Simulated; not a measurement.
**Notes on AlCl3**

```
CELL_PARAMETERS angstrom
6.10058 0.00000 0.00000
3.05029 -5.34283 0.00000
1.98127 0.00000 -5.75727
ATOMIC_POSITIONS crystal
Al 0.16660 0.66680 0.00000
Al 0.83340 0.33320 0.00000
Cl 0.23090 0.00000 0.75380
Cl 0.76910 0.00000 0.24620
Cl 0.92800 0.65080 0.75790
Cl 0.42120 0.65080 0.24210
Cl 0.07200 0.34920 0.24210
Cl 0.57880 0.34920 0.75790
```

Method: PBE, no spin polarisation; PAW, plane waves to 420 eV, 5×5×5 Γ-centred mesh, fermi-dirac occupations (width 0.1 eV), atoms fixed.

**Forces.** The largest is on Cl3 (and as large on other atoms): 1.23 eV/Å, components (-0.67, 0.00, -1.03). It makes 46° with the line to a nearest neighbour, Al2 at 2.45 Å.
**Electronic structure.** The gap is 4.15 eV, indirect (the least direct gap found is 4.23 eV).
**Charges.** Bader charges in e: Al +2.34, Cl -0.78. In the mean Al gives up most and Cl takes most.
**Formation energy.** -1.48 eV an atom against the elements' usual phases (free molecules for gases, crystals otherwise, with no correction for O₂ or N₂), so it is bound against them; other compounds may still compete. Relaxing would lower it.

Origin: a known structure type with other elements, at an estimated volume, so it need not be a known compound.

The run behind this (8 atoms in its input) took 64 s (wall time) on one thread (processor not recorded). The program was a development build.
